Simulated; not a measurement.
What a trial cell of Zr₂Sb₃ relaxes into

All numbers below come from an electronic-structure code, DFT PBE, scalar-relativistic, plane waves, PAW. Cutoff 420 eV, Γ-centred k mesh, Gaussian smearing, no spin polarisation in the final step.

Zr₂Sb₃ was placed on the sites of a reported Mg3P2 cell (Pn-3m, No. 224), with Zr in place of P, Sb in place of Mg, at a guessed volume.

```
CELL_PARAMETERS angstrom
6.43420 0.00000 0.00000
0.00000 6.43420 0.00000
0.00000 0.00000 6.43420
ATOMIC_POSITIONS crystal
Zr 0.25000 0.25000 0.25000
Zr 0.25000 0.75000 0.75000
Zr 0.75000 0.75000 0.25000
Zr 0.75000 0.25000 0.75000
Sb 0.00000 0.50000 0.50000
Sb 0.00000 0.50000 0.00000
Sb 0.50000 0.00000 0.50000
Sb 0.00000 0.00000 0.50000
Sb 0.50000 0.00000 0.00000
Sb 0.50000 0.50000 0.00000
```

Cell and atoms relax at zero pressure; the relaxation can't lower the symmetry of the start. After a coarse first stage the cell is made exact in the group found at 0.06 Å.

The zero of energy is the elements' standard structures at the same level; no fitted shifts are applied.

Task: What does it relax into?

Result: It keeps Pn-3m (No. 224). Conventional cell: a = 6.845 Å. Zr has 6 Sb at 2.96 Å; around Sb lie 4 Zr at 2.96 Å and 4 Sb at 3.42 Å.

```xyz
10
Lattice="6.8453 0.0000 0.0000 0.0000 6.8453 0.0000 0.0000 0.0000 6.8453" Properties=species:S:1:pos:R:3 pbc="T T T"
Zr    1.7113    1.7113    1.7113
Zr    1.7113    5.1340    5.1340
Zr    5.1340    5.1340    1.7113
Zr    5.1340    1.7113    5.1340
Sb    0.0000    3.4227    3.4227
Sb    0.0000    3.4227    0.0000
Sb    3.4227    0.0000    3.4227
Sb    0.0000    0.0000    3.4227
Sb    3.4227    0.0000    0.0000
Sb    3.4227    3.4227    0.0000
```

Task: What are its volume, energy, density and gap?

Result: The volume per atom is 32.08 Å³ and the density is 5.67 g/cm³. The energy over the elements is 0.03 eV/atom and the gap on the 6×6×6 mesh is 0 eV (a metal).

The final run used a 6×6×6 mesh on its 10-atom cell and 0.10 eV smearing. For metals, differences of a few meV/atom aren't resolved. Spin–orbit coupling is left out. A structure relaxed within its symmetry needn't be a true minimum. The steps took of the order of 3 core-minutes in all.